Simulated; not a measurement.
**What a trial cell of YCl relaxes into**

All numbers below come from DFT PBE, scalar-relativistic, plane waves, PAW. Cutoff 420 eV, Γ-centred k mesh, Gaussian smearing, no spin polarisation in the final step.

YCl was placed on the NaTl (B32) structure type (Fd-3m, No. 227), with Y in place of Na, Cl in place of Tl, at a guessed volume.

```
CELL_PARAMETERS angstrom
0.00000 3.87209 3.87209
3.87209 0.00000 3.87209
3.87209 3.87209 0.00000
ATOMIC_POSITIONS crystal
Y 0.50000 0.50000 0.50000
Y 0.75000 0.75000 0.75000
Cl 0.00000 0.00000 0.00000
Cl 0.25000 0.25000 0.25000
```

Cell and atoms relax at zero pressure; the relaxation can't lower the symmetry of the start.

The zero of energy is the elements' standard structures at the same level (Cl₂ as a molecule); no fitted shifts are applied.

Question: Describe the relaxed structure.

Answer: It keeps Fd-3m (No. 227). The result has the NaTl (B32) structure. Conventional cell: a = 7.760 Å. Y has 4 Cl at 3.36 Å, 4 Y at 3.36 Å and 6 Cl at 3.88 Å; Cl is coordinated by 4 Cl at 3.36 Å, 4 Y at 3.36 Å and 6 Y at 3.88 Å.

Space group Fd-3m:1 (No. 227). a = 7.760 Å, b = 7.760 Å, c = 7.760 Å, α = 90.00°, β = 90.00°, γ = 90.00°
| atom | site | symmetry | x | y | z |
| --- | --- | --- | --- | --- | --- |
| Y | 8b | -43m | 0.0000 | 0.0000 | 0.5000 |
| Cl | 8a | -43m | 0.5000 | 0.0000 | 0.5000 |

Question: What are its volume, energy, density and gap?

Answer: The volume per atom is 29.20 Å³, the density is 3.54 g/cm³ and the energy over the elements is -0.22 eV/atom. The gap on the 10×10×10 mesh is 0 eV (a metal).

The final run used a 10×10×10 mesh on its 4-atom cell and 0.10 eV smearing. The k mesh leaves about 4 meV/atom of noise in metals. A structure relaxed within its symmetry needn't be a true minimum.

Cost: 2 runs of about 0.52 core-minutes in all, on Arm Neoverse V1 (shared hosts).